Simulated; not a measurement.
# Structures of Re3Bi: which is lowest?

Plane-wave DFT with scalar-relativistic PAW potentials, cutoff 420 eV, Γ-centred meshes chosen by cell and gap, Gaussian smearing with energies taken to zero width. Every cell was relaxed (cell and atoms) in a run of its own, within the symmetry of its start. Functional: PBE.

Relaxed structures (starts from databases or built by putting these elements on another compound's sites):
A. Pm-3m, 4 atoms in the computed cell, a = 4.098 Å; sites (symmetry × multiplicity) Re 4/mm.m × 3, Bi m-3m × 1; start: built
B. Fm-3m, 4 atoms in the computed cell, a = 6.501 Å; sites (symmetry × multiplicity) Re -43m × 8 + m-3m × 4, Bi m-3m × 4; start: built

Q: Rank them by energy. Could pressure change the order?

A:
```csv
structure,group,E − E(lowest) (meV/atom),V (Å³/atom),gap on mesh (eV)
B,Fm-3m,0.0,17.17,0.00
A,Pm-3m,280,17.20,0.00
```

B is lowest, 280 meV/atom under A. The two lowest differ in volume by under 3 %, too little for a first-order estimate of what pressure does to that pair (other pairs aren't weighed here); with rigid cells even 3 % in favour of the higher one would need about 87 GPa. Other structures may lie lower than all of these, and vibrations aren't counted.

Spin-orbit coupling is left out, which matters for the bands of heavy elements. For Tl, Pb and Bi spin-orbit coupling shifts energies too.

Of two timed runs behind this (PBE cell relaxation; inputs of 4 atoms), the shorter took 35 s of wall time and the longer 40 s, on one thread of Arm Neoverse V2. Launch command: `dft run input.yaml --threads 1 --pin off --max-ram 2560MiB --backend cpu --events-out ev --progress --plain --runs-dir out`. The hosts were shared, and the program was a development build.
